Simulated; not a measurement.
The elements of this relaxed trial crystal are hidden behind letters.

```
lattice vectors (Å)
   4.7359    0.0000    0.0000
   0.0000    1.4471    7.5066
   0.0000   -1.4471    7.5066
fractional positions
X 0.0000 0.0036 0.0036
X 0.0000 0.6687 0.6687
X 0.0000 0.3365 0.3365
X 0.5000 0.5528 0.5528
X 0.5000 0.8895 0.8895
Z 0.5000 0.2157 0.2157
```

Level of theory: DFT PBE, scalar-relativistic, plane waves, PAW. The final run on the 6-atom cell used 420 eV, a Γ-centred 8×10×10 mesh, 0.10 eV smearing and no spin polarisation.

- Space group: Amm2 (No. 38)
- Conventional cell: a = 4.736 Å, b = 2.894 Å, c = 15.013 Å
- Volume per atom: 17.15 Å³
- Density: 3.39 g/cm³
- Energy over the elements: +0.08 eV/atom
- Gap on the 8×10×10 mesh of the 6-atom cell: 0 eV (a metal)

Energies are uncorrected and count from the elements' standard states at the same level.

Task: X is a p-block element of period 3 and Z is a p-block element of period 4. Which elements are they?

Result: X = Al, Z = As, so the formula is Al5As. Density times volume gives a mean mass of 3.39 × 17.15/1.6605 = 35.0 u per atom, and this set has 35.0 u. Around Al on its first site lie 12 Al at 2.87–2.92 Å; Al on its second site is surrounded by 4 As at 2.86 Å and 8 Al at 2.87–2.94 Å; As has 10 Al at 2.84–2.98 Å and 2 As at 2.89 Å; 3 more sites not described. Other sets within the hints have nearly the same mass, so mass alone doesn't settle it; this one was computed.

A structure relaxed within its symmetry needn't be a true minimum. Another cell of the same search, in Pmm2, lies 108 meV/atom lower, so this cell isn't the stable form at this level.

Time and hardware: 4 of the runs behind this (PBE cell relaxation; inputs of 6 to 12 atoms) took 1.8 to 16 min of wall time each, on one thread of Intel Xeon at 2.5 GHz (Skylake/Cascade Lake). Launch command: `dft run input.yaml --threads 1 --pin off --max-ram 2560MiB --backend cpu --events-out ev --progress --plain --runs-dir out`. The hosts were shared with other jobs. The program was a development build.
